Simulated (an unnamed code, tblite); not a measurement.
## A script for SbAs (GFN2-xTB)

These are simulated results from tblite 0.8.0, not measurements. The cell was built from a prototype and was relaxed with r2SCAN in plane waves (unnamed code). It may be hypothetical. It is a single sheet, repeated along a and b, with vacuum along c. All runs are without spin polarisation.

The sheet's in-plane cell has a = 3.838 Å, b = 3.838 Å (γ = 120.0°), and its outermost atoms lie 1.49 Å apart along the normal. As has 3 Sb at 2.67 Å; Sb has 3 As at 2.67 Å.

tblite solves periodic systems at the zone centre alone, so the script builds a cluster of 3×3×1 conventional cells (18 atoms), which folds in a coarse mesh of k points.

Input script:

```python
import json
from ase import Atoms
from ase.build import make_supercell
from ase.units import Bohr, GPa, Hartree
from tblite.interface import Calculator

atoms = Atoms(['As', 'Sb'],
              cell=[[3.838439, 0.0, 0.0], [-1.919219, 3.324186, -0.0], [0.0, -0.0, 26.622587]],
              scaled_positions=[[0.333333, 0.666667, 0.317856], [0.666667, 0.333333, 0.37371]],
              pbc=True)
cluster = make_supercell(atoms, [[3, 0, 0], [0, 3, 0], [0, 0, 1]])
calc = Calculator('GFN2-xTB', cluster.numbers, cluster.positions / Bohr, lattice=cluster.cell[:] / Bohr, periodic=cluster.pbc)
calc.set('temperature', 0.02 / Hartree)
calc.set('max-iter', 150)
res = calc.singlepoint()
levels = res.get('orbital-energies') * Hartree
nv = round(res.get('orbital-occupations').sum() / 2)
cells = len(cluster) // len(atoms)
out = {'energy_per_cell': res.get('energy') * Hartree / cells, 'homo': levels[nv - 1], 'lumo': levels[nv],
       'stress': (-res.get('virial') * Hartree / cluster.get_volume() / GPa).tolist(), 'charges': res.get('charges')[:len(atoms)].tolist(), 'electrons': 2 * nv / cells}
json.dump(out, open('results.json', 'w'))
for key, value in out.items():
    print(key, value)
```

Command: `python run.py`.

The log:

```
------------------------------------------------------------
  cycle        total energy    energy error   density error
------------------------------------------------------------
      1     -37.16947294857  -3.7194541E+01   7.8171614E-01
      2     -9.890162877119   2.7279310E+01   1.1956649E+00
      3     -41.14078369369  -3.1250621E+01   5.3860775E-01
      4     -41.29994927296  -1.5916558E-01   2.3076582E-01
      5     -41.79285412919  -4.9290486E-01   1.1449328E-01
      6     -41.48308752109   3.0976661E-01   1.6899495E-01
      7     -41.74433828267  -2.6125076E-01   1.3141378E-01
      8     -41.71750067658   2.6837606E-02   1.4587986E-01
      9     -41.76028926415  -4.2788588E-02   1.0046977E-01
     10     -41.79135109416  -3.1061830E-02   3.1458838E-02
     11     -41.79225657368  -9.0547951E-04   2.3894710E-02
     12     -41.79335205398  -1.0954803E-03   9.0398274E-03
     13     -41.79347686502  -1.2481104E-04   6.2680153E-03
     14     -41.79352198869  -4.5123668E-05   5.0987606E-03
     15     -41.79348042833   4.1560359E-05   5.9952592E-03
     16     -41.79349986148  -1.9433147E-05   5.5602107E-03
     17     -41.79359011918  -9.0257700E-05   2.8493287E-03
     18     -41.79362080817  -3.0688996E-05   5.0643120E-04
     19     -41.79362176866  -9.6048340E-07   1.7541311E-04
     20     -41.79362184335  -7.4690973E-08   2.2011196E-04
     21     -41.79362181317   3.0173560E-08   1.6419003E-04
     22     -41.79362181924  -6.0633099E-09   1.3915598E-04
     23     -41.79362178059   3.8641069E-08   1.3885635E-04
     24     -41.79362180429  -2.3696181E-08   1.2371752E-04
     25     -41.79362187857  -7.4282568E-08   8.5043202E-05
     26     -41.79362189366  -1.5083394E-08   1.0388566E-04
     27     -41.79362192056  -2.6898910E-08   5.2135536E-05
     28     -41.79362191151   9.0417984E-09   7.4437478E-05
     29     -41.79362191958  -8.0667277E-09   5.3232529E-05
     30     -41.79362192822  -8.6345793E-09   2.3623806E-05
     31     -41.79362192813   8.2444274E-11   2.3878204E-05
     32     -41.79362192962  -1.4899442E-09   1.3707310E-05
------------------------------------------------------------

energy_per_cell -126.36248663149202
homo -8.933236182114634
lumo -7.519446420774431
stress [[-0.33531739060198673, 3.896924066824611e-06, -1.437849317813176e-05], [3.89692406682939e-06, -0.33531299643102563, 8.279449684679528e-06], [-1.4378493178116211e-05, 8.279449684668705e-06, -0.3649407201735496]]
charges [-0.028090427715051408, 0.028088097625116625]
electrons 10.0
```

The cycle table is in hartree for the whole cluster, and the lines after it are in eV (the energy for one cell). The printed stress is in GPa and positive in compression, and the pressure is its mean diagonal, here averaged over the vacuum too.

GFN2-xTB gives a gap of 1.41 eV. On the same cell, plane-wave PBE (unnamed code, 12×12×1 k points and the special points) gives a gap of 1.53 eV and r2SCAN a gap of 1.83 eV; on shared hosts these took about 14 and 40 core-seconds on the 2-atom cell. Spin-orbit coupling, left out in all these runs, can cut or reorder the gap by tenths of an eV, up to about 1 eV with Pb or Bi. xTB was fitted to molecules, so gaps, charges and pressures of solids can be far off, and the gap also depends on the size of the cluster.

xTB was fitted mostly to molecules, and a small cluster samples few k points, so gaps, pressures and kinks along a curve can be far from a solid's.

Spin-orbit coupling is left out, which matters wherever the heavy atoms make up the band edges.
